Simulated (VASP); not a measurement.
A run of VASP 6.6.1 is set up as follows.

File INCAR:

```
ALGO     = Normal         # electronic algorithm
EDIFF    = 1E-8           # SCF threshold, eV
ENCUT    = 520            # plane-wave cutoff, eV
GGA      = PE             # functional
ISIF     = 2              # what is computed and relaxed
ISMEAR   = -1             # smearing method
LASPH    = True           # aspherical terms in the spheres
LCHARG   = False          # write CHGCAR
LEFG     = True         
LREAL    = False          # projectors in reciprocal space
LWAVE    = False          # write WAVECAR
NBANDS   = 12             # bands
NELM     = 60             # most SCF steps
PREC     = Accurate       # precision mode
SIGMA    = 0.03           # smearing width, eV
```

Contents of KPOINTS:

```
k-points
0
Gamma
  17 17 17
```

POSCAR

```
Ga
1.0
   -1.7138814724      1.7138814724      1.6373381664
    1.7138814724     -1.7138814724      1.6373381664
    1.7138814724      1.7138814724     -1.6373381664
Ga
1
Direct
    0.0000000000      0.0000000000      0.0000000000
```

Potentials or basis: VASP PAW PBE potentials, release 64 (Ga_d).

Run with:

```sh
$ cat potpaw_PBE.64/Ga_d/POTCAR > POTCAR
$ mpirun -np 1 vasp_std > vasp.out
```

(1) What does it give for the pressure?

(2) Estimate the band gap on the k mesh.

Results:

(1) 0.0 GPa.

(2) none (metal or under the smearing width).

Run time: the VASP run behind this took 45 s of wall time on one MPI rank of Intel Xeon 6975P-C (Granite Rapids). The host was shared with other jobs.
